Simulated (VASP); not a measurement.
## AlCl in VASP: the effect of exact exchange

AlCl:

```xyz
2
Lattice="0.0000 2.8486 2.8486 2.8486 0.0000 2.8486 2.8486 2.8486 0.0000" Properties=species:S:1:pos:R:3 pbc="T T T"
Al    2.8486    2.8486    2.8486
Cl    0.0000    0.0000    0.0000
```

The cell was built by a generator and needn't be a form met in nature.

Alike in all runs:

- Program: VASP 6.6.1
- Task: single point
- Functional: HSE(alpha, omega)
- Potentials or basis: VASP PAW PBE potentials, release 64 (Al, Cl)
- Cutoff: 520 eV
- k mesh: 4 × 4 × 4
- Occupations: fermi-dirac, width 0.05 eV
- Spin: no spin polarisation

```tsv
exact exchange	gap on the mesh (eV)	pressure (GPa)
0.05	0.46	4.4
0.1	0.40	4.4
0.15	0.34	4.5
0.2	0.26	4.6
0.25	0.17	4.8
0.3	0.01	5.9
0.4	0.37	7.5
0.5	?	?
```

Problem. What does the run with exact exchange 0.5 give?

Solution. gap on the mesh 0.65 eV; pressure 7.7 GPa.

Worked out: The gap on the mesh follows no smooth curve through the other rows. A parabola through the other rows of the pressure, of slope 29.7 GPa per unit of exact exchange there, extrapolates to 10.1 GPa, against the run's 7.7.

Caveats: all runs use coarse meshes; the PAW data sets were made with another functional, which shifts forces and pressure a little.

A k mesh can miss the band edges.

Run times: 8 timed runs behind this (HSE(alpha single point; inputs of 2 atoms) needed 36 to 62 s of wall time each (median 53 s), on one MPI rank of Intel Xeon Platinum 8559C (Emerald Rapids). Launch command: `mpirun -np 1 vasp_std > vasp.out`. The hosts were shared, so the times are rough.
